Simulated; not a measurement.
Input

```yaml
crystal:
  lattice:
    - [2.4692886313, 0.0, 0.0]
    - [0.0, 2.4692886313, 0.0]
    - [0.0, 0.0, 2.4692886313]
  atoms:
    - { symbol: Cu, position: [0.0, 0.0, 0.0] }
hamiltonian:
  xc: pbe
  pseudopotentials:
    kind: paw
    paw:
      Cu: "pseudopotentials/Cu.paw"
basis:
  ecutwfc: 420
  fft_grid_basis: typed
kpoints:
  mp_grid: { grid: [21, 21, 21], shift: [0, 0, 0] }
magnetization:
  spin_polarized: false
scf:
  occupations: { method: fermi_dirac, width: 0.1 }
output:
  stress: true
```

and its output:

```
Engine: dft, x86_64-unknown-linux-gnu
Pseudopotentials: kind: paw
Pseudopotential: Cu, paw, valence charge 19, recommended cutoff 420 eV (normal) 
Functional definition: PBE
  parameter kappa = 0.804
  parameter beta = 0.06672455060314922
  exchange = pbe_x(kappa = kappa, mu = beta*pi^2/3)
  correlation = pbe_c(beta = beta)
Crystal: 1 atoms, lattice volume = 15.056 Å³
Basis set: ecut = 420 eV, 305 PW (Γ)
Bands: 14, of which v1, the nominal top of the filled ones, is band 10 counted from 1 (9 counted from 0)
Symmetry: 48 space group operations
Space group: Pm-3m (ITA 221), of the structure as read, at distance tolerance 2.5e-5 Å
k-points: 286 of 9261
Non-local potential: Cu, projectors of the file, l = 0: 3, l = 1: 2, l = 2: 3, l = 3: 1
PAW form: soft (Blöchl's): semilocal exchange-correlation on the pseudo side does not see the compensation charge
PAW one-centre angular grid: Cu, 590 points (default); XC on 64 Gauss nodes
Initial density: superposition of atomic densities (neutral atoms: chi_scale 0, normalization atom), corrected by the library's trained network
Initial wavefunctions: pseudopotential atomic-orbital guess
Functional: x = pbe(κ = 0.804, μ = 0.2195149727645171), c = pbe(β = 0.06672455060314922)
SCF iter   1: F=—  HF=-6624.683897 eV  |F-HF|=—  |Δ(HF+E_count)|=         —  Δρ=1.42e-3  dr2=1.58e-4  ethr=1.77e-3  ⟨swp⟩=5.6  Hψ=19967  notcnv=0
SCF iter   2: F=—  HF=-6624.684048 eV  |F-HF|=—  |Δ(HF+E_count)|=   1.51e-4  Δρ=7.92e-4  dr2=5.14e-5  ethr=8.30e-7  ⟨swp⟩=2.1  Hψ=8219  notcnv=0
SCF iter   3: F=—  HF=-6624.684083 eV  |F-HF|=—  |Δ(HF+E_count)|=   3.50e-5  Δρ=6.63e-5  dr2=4.02e-7  ethr=2.70e-7  ⟨swp⟩=2.2  Hψ=5023  notcnv=0
iter 4 did not close the SCF: its close was put off for the readings that it lacked (scf_convergence_deferred on its scf_iter line)
SCF iter   4: F=-6624.684084 eV  HF=-6624.684084 eV  |F-HF|=3.00e-9  |Δ(HF+E_count)|=   4.17e-7  Δρ=9.65e-6  dr2=8.37e-9  ethr=2.12e-9  ⟨swp⟩=2.1  Hψ=5417  notcnv=0
iter 5 did not close the SCF: its close was put off for the readings that it lacked (scf_convergence_deferred on its scf_iter line)
SCF iter   5: F=-6624.684084 eV  HF=-6624.684084 eV  |F-HF|=4.91e-9  |Δ(HF+E_count)|=   4.71e-9  Δρ=6.81e-6  dr2=3.41e-9  ethr=4.40e-11  ⟨swp⟩=2.4  Hψ=6502  notcnv=0
SCF iter   6: F=-6624.684084 eV  HF=-6624.684084 eV  |F-HF|=1.66e-10  |Δ(HF+E_count)|=  9.50e-10  Δρ=7.58e-7  dr2=5.14e-11  ethr=1.79e-11  ⟨swp⟩=2.0  Hψ=11885  notcnv=0
SCF 1 converged in 6 iterations: F = -6624.684084 eV  dr2 = 5.14e-11
SCF converged after 6 iterations
Free energy (F): -6624.684084 eV
Harris-Foulkes:  -6624.684084 eV  (|F-HF|=1.66e-10)
Internal energy: -6624.674413 eV  (E = F + TS)
E sigma→0 (E₀):  -6624.679248 eV
Entropy (-TS):   -0.009671 eV (-9.671 meV/atom)
Fermi energy:    11.977195 eV
--- Per-component energies (eV) ---
  E_band       = -438.875368
  E_kinetic    = 299.059805
  E_local      = -4592.931942  (includes V_loc(G=0)·N_el)
  E_nonlocal   = 393.359872
  E_hartree    = 2016.703900
  E_xc         = -88.059602
  E_vxc        = -113.523382  (∫ρ·V_xc dr)
  E_paw        = -1666.310146  (= ΣΔE_a)
  E_vpaw       = -458.247226  (= ΣTr[D̂ρ^β])
  E_aug_tail   = 0.000278  (compensation charges beyond the density's cutoff)
  E_ewald      = -2986.496578
  E_smearing   = -0.009671  (= −TS)
  E_closure    = 0.000000  (closes the sum)
  Σ components = -6624.684084   (vs F -6624.684084, Δ=0.00e0)
--- Stress (GPa, compression-positive) ---
       -6.521010      -0.000000       0.000000
       -0.000000      -6.521010       0.000000
        0.000000       0.000000      -6.521010
  P = ⅓ Tr σ = -6.5210 GPa (-65.210 kbar)
```

Time and hardware: the PBE equation of state behind this took 5.4 s of wall time on one thread (processor not recorded). The program was a development build.
